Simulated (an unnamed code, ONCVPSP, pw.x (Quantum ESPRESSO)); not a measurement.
## Equation-of-state test of one ONCV potential (lanthanum)

ONCVPSP 4.0.1 input, shortened (lines: element, Z, core and valence counts, functional; n l f; lmax; l rc ep ncon nbas qcut; lloc lpopt rc5 dvloc0; l nproj debl; icmod fcfact rcfact), PBE, scalar-relativistic:

```
  La 57.00    9    4        4      upf
    1    0    2.00
    2    0    2.00
    2    1    6.00
    3    0    2.00
    3    1    6.00
    3    2   10.00
    4    0    2.00
    4    1    6.00
    4    2   10.00
    5    0    2.00
    5    1    6.00
    5    2    1.00
    6    0    1.75
    3
    0    2.40    0.00    4    8    4.20
    1    3.00    0.00    4    8    3.90
    2    3.50    0.00    3    8    3.90
    3    3.80    0.08    4    7    3.10
    4    2    1.95    0.00
    0    2    1.20
    1    1    3.20
    2    2    3.70
    3    1    4.00
    3    5.75    1.60
```

In the f channel the program set the typed energies aside and used -0.209 Ha.

Crystal test: bcc La in pw.x 7.5, no spin, 11³ k-points, Fermi–Dirac smearing 0.01 Ry, cutoffs 50/200 Ry. The reference is all-electron LAPW (unnamed code) with the same functional, mesh and smearing; V0 and B0 come from Birch–Murnaghan fits to the pressures at five volumes. Errors are pseudo minus all-electron; Δ is the rms difference of the E(V) curves that follow from these fits, minima aligned, over ±6 % about the mean V0. Mesh and smearing are coarse, so the numbers serve the comparison and aren't converged zero-temperature values; the lattice is a test structure that the element need not adopt.

| V (Å³/atom) | P all-electron (GPa) | P pseudo (GPa) |
| --- | --- | --- |
| 35.920 | 1.64 | 4.23 |
| 36.866 | 0.89 | 3.32 |
| 37.811 | 0.21 | 2.48 |
| 38.756 | -0.41 | 1.72 |
| 39.702 | -0.97 | 1.02 |

All-electron: a0 = 4.241 Å (V0 = 38.13 Å³/atom), B0 = 25.4 GPa.

Pseudopotential: mean pressure error (GPa): +2.28. The pressure does not cross zero within the volumes sampled, so no fit is given. The largest radius (3.80 bohr) exceeds half the bond length (3.46 bohr), so the spheres overlap, which is one possible source of error among others. This is a poor potential for the solid.

Problem. At the middle volume, how do free energy and pressure move when the wave cutoff is lowered (ecutrho kept at four times it)?

Solution.

```json
{"cutoff (Ry)": "22", "shift of F (meV/atom)": "+45.0", "shift of P (GPa)": "-0.42"}
{"cutoff (Ry)": "30", "shift of F (meV/atom)": "+3.0", "shift of P (GPa)": "-0.02"}
{"cutoff (Ry)": "40", "shift of F (meV/atom)": "+0.6", "shift of P (GPa)": "-0.00"}
```

The run at the middle volume (56 k-points, 9 iterations) took about 16 s on one core of a shared host (Intel(R) Xeon(R) Platinum 8488C, 96 threads, 744 GiB, load 42).
